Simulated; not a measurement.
Level of theory: DFT PBE, scalar-relativistic, plane waves, PAW. Cutoff 420 eV, Γ-centred meshes of about 0.25 Å⁻¹ or finer for metals and 0.3 Å⁻¹ for insulators (2π included), Gaussian smearing. Collinear spin where magnetic atoms keep a moment.

Relaxed structures of Sr3Ti2O3, with energies over the first row. Coordination counts O atoms around Sr and Ti (those within 1.25 times the shortest such distance or 1.15 times the sum of covalent radii; a slash parts the counts of unlike sites).

```
#    form                   sites  V (Å³/atom)  coordination  ΔE (meV/atom)                             moments
1    R-3m  Sr 6c, 3b; Ti 6c; O 9d         32.9  Sr 3/6, Ti 3              0  ferromagnetic moments up to 0.8 μB
2  P6/mmm      Sr 3g; Ti 2c; O 3f         27.3    Sr 2, Ti 3             98  ferromagnetic moments up to 0.6 μB
```

A further structure, relaxed alike (ferromagnetic moments up to 0.5 μB):

```cif
data_structure
_symmetry_space_group_name_H-M 'P-62m'
_symmetry_Int_Tables_number 189
_cell_length_a 6.6758
_cell_length_b 6.6758
_cell_length_c 5.1907
_cell_angle_alpha 90.000
_cell_angle_beta 90.000
_cell_angle_gamma 120.000
_cell_volume 200.34
loop_
_atom_site_label
_atom_site_type_symbol
_atom_site_symmetry_multiplicity
_atom_site_Wyckoff_symbol
_atom_site_fract_x
_atom_site_fract_y
_atom_site_fract_z
_atom_site_occupancy
Sr1 Sr 3 g 0.34241 0.00000 0.50000 1
Ti1 Ti 2 c 0.33333 0.66667 0.00000 1
O1 O 3 f 0.45270 0.00000 0.00000 1
```

Problem. Where does it fall in the ranking, and at what energy?

Solution. It is the lowest, 95 meV/atom below row 1, with space group P-62m (No. 189) and 25.0 Å³/atom. Counting O atoms around Sr and Ti, this cell has Sr 2, Ti 3 and row 1 has Sr 3/6, Ti 3. Sr is surrounded by 2 O at 2.70 Å and 4 Ti at 3.40 Å; Ti is surrounded by 3 O at 1.95 Å and 6 Sr at 3.40 Å; around O lie 2 Ti at 1.95 Å and 2 Sr at 2.70 Å.

The magnetic state reached may not be the lowest. Cells relaxed within their symmetry can be saddle points. Some types were kept out of the candidates beforehand, so the set may lack a known form.

Run times: 3 of the runs behind this (PBE cell relaxation; inputs of 8 atoms) needed 5.3 to 10 min of wall time each, on one thread of Arm Neoverse V1. Launch command: `dft run input.yaml --threads 1 --pin off --max-ram 2560MiB --backend cpu --events-out ev --progress --plain --runs-dir out`. The hosts were shared, so the times are rough. The program was a development build.
